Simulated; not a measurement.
Run, CdH₂Pb

input.yaml

```yaml
crystal:
  lattice:
    - [5.743529, 0.0, 0.0]
    - [-0.70329, 5.686789, 0.0]
    - [0.0, 0.0, 3.458561]
  atoms:
    - { symbol: H, position: [0.0, 0.0, 0.0] }
    - { symbol: Pb, position: [0.274, 0.231, 0.5] }
    - { symbol: Pb, position: [0.726, 0.769, 0.5] }
    - { symbol: H, position: [0.5, 0.0, 0.0] }
    - { symbol: H, position: [0.0, 0.5, 0.5] }
    - { symbol: H, position: [0.5, 0.5, 0.0] }
    - { symbol: Cd, position: [0.2, 0.736, 0.0] }
    - { symbol: Cd, position: [0.8, 0.264, 0.0] }
  symmetry: { tolerance: 0.0003 }
kpoints:
  mp_grid: { grid: [5, 5, 8], shift: [0, 0, 0] }
  band_path:
    path:
      - [0.0, 0.0, 0.0]
      - [0.0, 0.0, 0.5]
      - [-0.5, 0.0, 0.5]
      - [-0.5, 0.0, 0.0]
      - [0.0, 0.0, 0.0]
      - [-0.5, 0.5, 0.0]
      - [-0.5, 0.5, 0.5]
      - [0.0, 0.0, 0.5]
      - [0.0, 0.5, 0.5]
      - [0.0, 0.5, 0.0]
      - [0.0, 0.0, 0.0]
    npoints: 6
magnetization:
  spin_polarized: false
scf:
  occupations: { method: fermi_dirac, width: 0.0134 }
  lower_state_search: "off"
  max_iter: 200
hamiltonian:
  pseudopotentials: { kind: paw }
  xc: pbe
basis:
  ecutwfc: 420
  fft_grid_basis: typed
output:
  forces: true
  stress: true
  eigenvalues: true
  bader: true
  populations: true
  elf: true
  write_potential: true
  volumetric_format: npy
  dos:
    e_range: [-12, 8]
    de: 0.05
    projected: { site_lists: { Cd: [Cd], H: [H], Pb: [Pb] } }
checkpoint:
  read: saved_state
```

The saved state is an earlier solution for the same cell, perhaps on another mesh. 

Output (shortened):

```
SCF iter   1: F=—  Δρ=2.29e-3  dr2=1.15e-2
SCF iter   2: F=—  Δρ=1.43e-3  dr2=5.51e-3
SCF iter   3: F=—  Δρ=3.22e-4  dr2=3.09e-4
SCF iter   4: F=—  Δρ=8.30e-5  dr2=1.27e-5
SCF iter   5: F=—  Δρ=3.42e-5  dr2=1.17e-6
SCF iter   6: F=—  Δρ=1.26e-5  dr2=1.73e-7
SCF iter   7: F=-40380.7526 eV  Δρ=3.37e-6  dr2=1.47e-8
Free energy (F): -40380.7526 eV
Harris-Foulkes:  -40380.7526 eV  (|F-HF|=2.51e-9)
Internal energy: -40380.7510 eV  (E = F + TS)
E sigma→0 (E₀):  -40380.7518 eV
Entropy (-TS):   -0.0017 eV (-0.207 meV/atom)
Fermi energy:    12.1925 eV
--- Per-component energies (eV) ---
  E_band       = -914.5141
  E_kinetic    = 1642.4111
  E_local      = -8705.6222  (includes V_loc(G=0)·N_el)
  E_nonlocal   = 769.9518
  E_hartree    = 3941.0721
  E_xc         = -833.2982
  E_vxc        = -757.8797  (∫ρ·V_xc dr)
  E_paw        = -28975.5746  (= ΣΔE_a)
  E_vpaw       = -1745.5212  (= ΣTr[D̂ρ^β])
  E_aug_tail   = -0.0040  (compensation charges beyond the density's cutoff)
  E_ewald      = -8219.6871
  E_smearing   = -0.0017  (= −TS)
--- Forces (eV/Å), atoms counted from 1 ---
  atom   1  H      0.0000     0.0000     0.0000
  atom   2  Pb     0.3432     0.2677     0.0000
  atom   3  Pb    -0.3432    -0.2677     0.0000
  atom   4  H      0.0000     0.0000     0.0000
  atom   5  H      0.0000     0.0000     0.0000
  atom   6  H      0.0000     0.0000     0.0000
  atom   7  Cd     0.5108    -0.3506     0.0000
  atom   8  Cd    -0.5108     0.3506     0.0000
--- Stress (GPa, compression-positive) ---
        7.3624      -0.1377       0.0000
       -0.1377       8.5797       0.0000
        0.0000       0.0000       6.9322
  P = ⅓ Tr σ = 7.6248 GPa (76.248 kbar)
--- Bader charges: 8 sites ---
  site symbol  charge [e]  shift [e]
     0      H     -0.3462     0.0008
     1     Pb      0.5215     0.0000
     2     Pb      0.5215     0.0000
     3      H     -0.3790     0.0001
     4      H     -0.3774     0.0000
     5      H     -0.3988     0.0000
     6     Cd      0.2292     0.0005
     7     Cd      0.2292     0.0005
```

Origin: a known structure type with other elements, at an estimated volume, so it need not be a known compound.

The run behind this (8 atoms in its input) took 83 s on one thread (processor not recorded). The program was a development build.
